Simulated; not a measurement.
An input:

```yaml
crystal:
  lattice:
    - [-1.5824832643, 1.5824832643, 1.5824832643]
    - [1.5824832643, -1.5824832643, 1.5824832643]
    - [1.5824832643, 1.5824832643, -1.5824832643]
  atoms:
    - { symbol: Pt, position: [0.0, 0.0, 0.0] }
hamiltonian:
  xc: pbe
  pseudopotentials:
    kind: paw_fr
    paw:
      Pt: "pseudopotentials/Pt.paw"
basis:
  ecutwfc: 420
  fft_grid_basis: typed
kpoints:
  mp_grid: { grid: [14, 14, 14], shift: [0, 0, 0] }
magnetization:
  noncollinear: true
  spin_orbit: true
scf:
  occupations: { method: fermi_dirac, width: 0.1 }
output:
  write_density: true
  write_potential: true
  elf: true
  volumetric_format: npy
```

and its output:

```
Engine: dft, x86_64-unknown-linux-gnu
Pseudopotentials: kind: paw_fr
Pseudopotential: Pt, paw_fr, valence charge 18, recommended cutoff 420 eV (normal) 
Functional definition: PBE
  parameter kappa = 0.804
  parameter beta = 0.06672455060314922
  exchange = pbe_x(kappa = kappa, mu = beta*pi^2/3)
  correlation = pbe_c(beta = beta)
non-collinear run that drives no moment, with spin-orbit: no starting moment large enough to seed its density (crystal.atoms[].spin), no starting occupations that ask for one, no magnetisation constraint and no magnetic field, so the semilocal B_xc is pinned to zero
Crystal: 1 atoms, lattice volume = 15.852 Å³
Basis set: ecut = 420 eV, 321 PW (Γ)
Bands: 26, of which v1, the nominal top of the filled ones, is band 18 counted from 1 (17 counted from 0)
Symmetry: 48 space group operations + 48 with time reversal
Magnetic group: BNS 229.141 (UNI 1643), of the structure as read, at distance tolerance 2.5e-5 Å
k-points: 104 of 2744
Projection manifold: j_resolved (fully-relativistic pseudo-atomic orbitals)
Non-local potential: Pt, projectors of the file, l = 0: 3, l = 1: 4, l = 2: 4, l = 3: 2
PAW form: soft (Blöchl's): semilocal exchange-correlation on the pseudo side does not see the compensation charge
PAW one-centre angular grid: Pt, 590 points (default); XC on 64 Gauss nodes
Initial density: superposition of atomic densities (chi_scale 0.1, normalization cell)
Initial wavefunctions: pseudopotential atomic-orbital guess
Functional: x = pbe(κ = 0.804, μ = 0.2195149727645171), c = pbe(β = 0.06672455060314922)
SCF iter   1: F=—  HF=-12557.885992 eV  |F-HF|=—  |Δ(HF+E_count)|=         —  Δρ=8.71e-2  dr2=1.06e0  dr2_m=0.00e0 (ungated)  ethr=3.10e-3  |M|=0.00e0 ∫|m|=0.00e0 μB  |m|>n=0.0e0 m-floor=0.0e0 τ_xc=0.0e0  β_m=0.30  ⟨swp⟩=5.9  Hψ=6167  notcnv=0  defer=68
SCF iter   2: F=—  HF=-12557.593112 eV  |F-HF|=—  |Δ(HF+E_count)|=   2.93e-1  Δρ=3.90e-2  dr2=1.39e-1  dr2_m=0.00e0 (ungated)  ethr=3.10e-3  |M|=0.00e0 ∫|m|=0.00e0 μB  |m|>n=0.0e0 m-floor=0.0e0 τ_xc=0.0e0  β_m=0.38  ⟨swp⟩=2.7  Hψ=2506  notcnv=0  defer=230
SCF iter   3: F=—  HF=-12557.557263 eV  |F-HF|=—  |Δ(HF+E_count)|=   3.58e-2  Δρ=1.53e-2  dr2=9.36e-3  dr2_m=0.00e0 (ungated)  ethr=7.75e-4  |M|=0.00e0 ∫|m|=0.00e0 μB  |m|>n=0.0e0 m-floor=0.0e0 τ_xc=0.0e0  β_m=0.62  ⟨swp⟩=2.0  Hψ=2008  notcnv=0  defer=230
SCF iter   4: F=—  HF=-12557.555194 eV  |F-HF|=—  |Δ(HF+E_count)|=   2.07e-3  Δρ=1.04e-3  dr2=1.31e-4  dr2_m=0.00e0 (ungated)  ethr=5.20e-5  |M|=0.00e0 ∫|m|=0.00e0 μB  |m|>n=0.0e0 m-floor=0.0e0 τ_xc=0.0e0  β_m=0.81  ⟨swp⟩=2.0  Hψ=2251  notcnv=0  defer=230
SCF iter   5: F=—  HF=-12557.555165 eV  |F-HF|=—  |Δ(HF+E_count)|=   2.84e-5  Δρ=1.19e-4  dr2=5.61e-7  dr2_m=0.00e0 (ungated)  ethr=7.30e-7  |M|=0.00e0 ∫|m|=0.00e0 μB  |m|>n=0.0e0 m-floor=0.0e0 τ_xc=0.0e0  β_m=0.90  ⟨swp⟩=2.1  Hψ=1807  notcnv=0  defer=230
SCF iter   6: F=—  HF=-12557.555163 eV  |F-HF|=—  |Δ(HF+E_count)|=   2.08e-6  Δρ=5.85e-6  dr2=2.73e-9  dr2_m=0.00e0 (ungated)  ethr=5.56e-10  |M|=0.00e0 ∫|m|=0.00e0 μB  |m|>n=0.0e0 m-floor=0.0e0 τ_xc=0.0e0  β_m=0.95  ⟨swp⟩=6.7  Hψ=4738  notcnv=0
SCF iter   7: F=-12557.555163 eV  HF=-12557.555163 eV  |F-HF|=4.18e-11  |Δ(HF+E_count)|=  1.24e-10  Δρ=6.92e-7  dr2=5.48e-11  dr2_m=0.00e0 (ungated)  ethr=1.52e-11  |M|=0.00e0 ∫|m|=0.00e0 μB  |m|>n=0.0e0 m-floor=0.0e0 τ_xc=0.0e0  ⟨swp⟩=1.0  Hψ=3825  notcnv=0
SCF 1 converged in 7 iterations: F = -12557.555163 eV  dr2 = 5.48e-11
SCF converged after 7 iterations
Magnetization: |M| = 0.0000 μB,  M = (+0.0000, +0.0000, +0.0000) μB
Absolute magnetization: 0.0000 μB (∫|m|)
  site 0: m = (+0.0000, +0.0000, +0.0000) μB, |m| = 0.0000 μB  (R = 1.13 Å)
Free energy (F): -12557.555163 eV
Harris-Foulkes:  -12557.555163 eV  (|F-HF|=4.18e-11)
Internal energy: -12557.515696 eV  (E = F + TS)
E sigma→0 (E₀):  -12557.535430 eV
Entropy (-TS):   -0.039467 eV (-39.467 meV/atom)
Fermi energy:    21.809218 eV
--- Per-component energies (eV) ---
  E_band       = -155.943711
  E_kinetic    = 636.813610
  E_local      = -1521.812327  (includes V_loc(G=0)·N_el)
  E_nonlocal   = 188.271965
  E_hartree    = 563.452910
  E_xc         = -261.595121
  E_vxc        = -302.631972  (∫ρ·V_xc dr)
  E_paw        = -9480.345296  (= ΣΔE_a)
  E_vpaw       = -283.490636  (= ΣTr[D̂ρ^β])
  E_aug_tail   = 0.000162  (compensation charges beyond the density's cutoff)
  E_ewald      = -2682.301599
  E_smearing   = -0.039467  (= −TS)
  E_closure    = 0.000000  (closes the sum)
  Σ components = -12557.555163   (vs F -12557.555163, Δ=0.00e0)
--- Band table (eV; the first three rows and the last of 104) ---
  k-point 0: bands = ["-76.1719", "-76.1719", "-41.4047", "-41.4047", "-26.3059", "-26.3059", "-26.3059", "-26.3059", "12.2506", "12.2506", "17.8162", "17.8162", "17.8162", "17.8162", "18.7797", "18.7797", "20.8891", "20.8891", "20.8891", "20.8891", "38.7749", "38.7749", "38.7842", "38.7842", "38.7842", "38.7842"]
  k-point 1: bands = ["-76.1704", "-76.1704", "-41.4093", "-41.4093", "-26.3259", "-26.3259", "-26.3100", "-26.3100", "12.4569", "12.4569", "17.7890", "17.7890", "17.8781", "17.8781", "18.8230", "18.8230", "20.7846", "20.7846", "20.9019", "20.9019", "38.8667", "38.8667", "38.9359", "38.9359", "39.0822", "39.0822"]
  k-point 2: bands = ["-76.1664", "-76.1664", "-41.4220", "-41.4220", "-26.3815", "-26.3815", "-26.3214", "-26.3214", "13.0454", "13.0454", "17.6808", "17.6808", "17.9537", "17.9537", "19.0892", "19.0892", "20.5613", "20.5613", "20.9480", "20.9480", "38.7537", "38.7537", "38.9979", "38.9979", "39.9472", "39.9472"]
  k-point 103: bands = ["-76.1189", "-76.1189", "-41.5611", "-41.5611", "-26.6954", "-26.6954", "-26.6954", "-26.6954", "15.5991", "15.5991", "15.5991", "15.5991", "21.9384", "21.9384", "21.9384", "21.9384", "22.9676", "22.9676", "27.5425", "27.5425", "30.1422", "30.1422", "30.1422", "30.1422", "34.4853", "34.4853"]
```

Command:

```sh
dft run input.yaml --threads 1 --pin off --max-ram 3584MiB --backend cpu --events-out ev --progress --plain --runs-dir out
```

On 1 thread of Intel(R) Xeon(R) Platinum 8259CL CPU @ 2.50GHz (Skylake/Cascade Lake) (shared host) this took about 12 s of wall time and 10 s of CPU time.
